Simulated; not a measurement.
input.yaml

```yaml
crystal:
  lattice:
    - [2.4436666413, 0.0, 0.0]
    - [0.0, 2.4436666413, 0.0]
    - [0.0, 0.0, 2.4436666413]
  atoms:
    - { symbol: P, position: [0.0, 0.0, 0.0] }
hamiltonian:
  xc: pbe
  pseudopotentials:
    kind: paw_fr
    paw:
      P: "pseudopotentials/P.paw"
basis:
  ecutwfc: 420
  fft_grid_basis: typed
kpoints:
  mp_grid: { grid: [13, 13, 13], shift: [0, 0, 0] }
magnetization:
  noncollinear: true
  spin_orbit: true
scf:
  occupations: { method: fermi_dirac, width: 0.1 }
output:
  write_density: true
  write_potential: true
  elf: true
  volumetric_format: npy
```

and its output:

```
Engine: dft, x86_64-unknown-linux-gnu
Pseudopotentials: kind: paw_fr
Pseudopotential: P, paw_fr, valence charge 5, recommended cutoff 420 eV (normal) 
Functional definition: PBE
  parameter kappa = 0.804
  parameter beta = 0.06672455060314922
  exchange = pbe_x(kappa = kappa, mu = beta*pi^2/3)
  correlation = pbe_c(beta = beta)
non-collinear run that drives no moment, with spin-orbit: no starting moment large enough to seed its density (crystal.atoms[].spin), no starting occupations that ask for one, no magnetisation constraint and no magnetic field, so the semilocal B_xc is pinned to zero
Crystal: 1 atoms, lattice volume = 14.592 Å³
Basis set: ecut = 420 eV, 257 PW (Γ)
Bands: 14, of which v1, the nominal top of the filled ones, is band 5 counted from 1 (4 counted from 0)
Symmetry: 48 space group operations + 48 with time reversal
Magnetic group: BNS 221.93 (UNI 1595), of the structure as read, at distance tolerance 2.4e-5 Å
k-points: 84 of 2197
Projection manifold: j_resolved (fully-relativistic pseudo-atomic orbitals)
Non-local potential: P, projectors of the file, l = 0: 2, l = 1: 4, l = 2: 4
PAW form: soft (Blöchl's): semilocal exchange-correlation on the pseudo side does not see the compensation charge
PAW one-centre angular grid: P, 110 points (default); XC on 64 Gauss nodes
Initial density: superposition of atomic densities (chi_scale 0.1, normalization cell)
Initial wavefunctions: pseudopotential atomic-orbital guess
Functional: x = pbe(κ = 0.804, μ = 0.2195149727645171), c = pbe(β = 0.06672455060314922)
SCF iter   1: F=—  HF=-755.588175 eV  |F-HF|=—  |Δ(HF+E_count)|=         —  Δρ=2.89e-2  dr2=7.02e-2  dr2_m=0.00e0 (ungated)  ethr=3.10e-3  |M|=0.00e0 ∫|m|=0.00e0 μB  |m|>n=0.0e0 m-floor=0.0e0 τ_xc=0.0e0  β_m=0.30  ⟨swp⟩=6.6  Hψ=4185  notcnv=0  defer=16
SCF iter   2: F=—  HF=-755.590293 eV  |F-HF|=—  |Δ(HF+E_count)|=   2.12e-3  Δρ=2.04e-2  dr2=3.46e-2  dr2_m=0.00e0 (ungated)  ethr=1.40e-3  |M|=0.00e0 ∫|m|=0.00e0 μB  |m|>n=0.0e0 m-floor=0.0e0 τ_xc=0.0e0  β_m=0.65  ⟨swp⟩=1.1  Hψ=933  notcnv=0  defer=30
SCF iter   3: F=—  HF=-755.592702 eV  |F-HF|=—  |Δ(HF+E_count)|=   2.41e-3  Δρ=4.45e-4  dr2=3.47e-5  dr2_m=0.00e0 (ungated)  ethr=6.91e-4  |M|=0.00e0 ∫|m|=0.00e0 μB  |m|>n=0.0e0 m-floor=0.0e0 τ_xc=0.0e0  β_m=0.57  ⟨swp⟩=1.1  Hψ=476  notcnv=0  defer=50
SCF iter   4: F=—  HF=-755.592707 eV  |F-HF|=—  |Δ(HF+E_count)|=   4.60e-6  Δρ=1.87e-4  dr2=3.78e-6  dr2_m=0.00e0 (ungated)  ethr=6.94e-7  |M|=0.00e0 ∫|m|=0.00e0 μB  |m|>n=0.0e0 m-floor=0.0e0 τ_xc=0.0e0  β_m=0.79  ⟨swp⟩=2.5  Hψ=659  notcnv=0  defer=50
SCF iter   5: F=-755.592708 eV  HF=-755.592708 eV  |F-HF|=1.13e-7  |Δ(HF+E_count)|=   1.50e-6  Δρ=2.61e-5  dr2=6.46e-8  dr2_m=0.00e0 (ungated)  ethr=2.00e-9  |M|=0.00e0 ∫|m|=0.00e0 μB  |m|>n=0.0e0 m-floor=0.0e0 τ_xc=0.0e0  ⟨swp⟩=5.7  Hψ=3298  notcnv=0
SCF 1 converged in 5 iterations: F = -755.592708 eV  dr2 = 6.46e-8
SCF converged after 5 iterations
Magnetization: |M| = 0.0000 μB,  M = (+0.0000, +0.0000, +0.0000) μB
Absolute magnetization: 0.0000 μB (∫|m|)
  site 0: m = (+0.0000, +0.0000, +0.0000) μB, |m| = 0.0000 μB  (R = 1.01 Å)
Free energy (F): -755.592708 eV
Harris-Foulkes:  -755.592708 eV  (|F-HF|=1.13e-7)
Internal energy: -755.583801 eV  (E = F + TS)
E sigma→0 (E₀):  -755.588255 eV
Entropy (-TS):   -0.008908 eV (-8.908 meV/atom)
Fermi energy:    11.109215 eV
--- Per-component energies (eV) ---
  E_band       = 21.288200
  E_kinetic    = 71.430796
  E_local      = -25.673396  (includes V_loc(G=0)·N_el)
  E_nonlocal   = 33.275944
  E_hartree    = 5.691633
  E_xc         = -62.111528
  E_vxc        = -61.699205  (∫ρ·V_xc dr)
  E_paw        = -569.207629  (= ΣΔE_a)
  E_vpaw       = -7.428564  (= ΣTr[D̂ρ^β])
  E_aug_tail   = 0.000003  (compensation charges beyond the density's cutoff)
  E_ewald      = -208.989624
  E_smearing   = -0.008908  (= −TS)
  E_closure    = -0.000000  (closes the sum)
  Σ components = -755.592708   (vs F -755.592708, Δ=0.00e0)
--- Band table (eV; the first three rows and the last of 84) ---
  k-point 0: bands = ["-5.4921", "-5.4921", "15.9309", "15.9309", "16.0245", "16.0245", "16.0245", "16.0245", "17.7149", "17.7149", "17.7149", "17.7149", "25.2335", "25.2335"]
  k-point 1: bands = ["-5.3575", "-5.3575", "13.8812", "13.8812", "16.0682", "16.0682", "16.1303", "16.1303", "17.8204", "17.8204", "19.6441", "19.6441", "25.7018", "25.7018"]
  k-point 2: bands = ["-4.9560", "-4.9560", "11.1492", "11.1492", "16.3796", "16.3796", "16.4428", "16.4428", "18.1282", "18.1282", "21.7070", "21.7070", "27.1747", "27.1747"]
  k-point 83: bands = ["7.4407", "7.4407", "8.7623", "8.7623", "8.8110", "8.8110", "10.3651", "10.3651", "15.7801", "15.7801", "15.8568", "15.8568", "15.8571", "15.8571"]
```

Command:

```sh
dft run input.yaml --threads 1 --pin off --max-ram 3584MiB --backend cpu --events-out ev --progress --plain --runs-dir out
```

On 1 thread of Intel(R) Xeon(R) Platinum 8259CL CPU @ 2.50GHz (Skylake/Cascade Lake) (shared host) this took about 6 s of wall time and 5.5 s of CPU time.
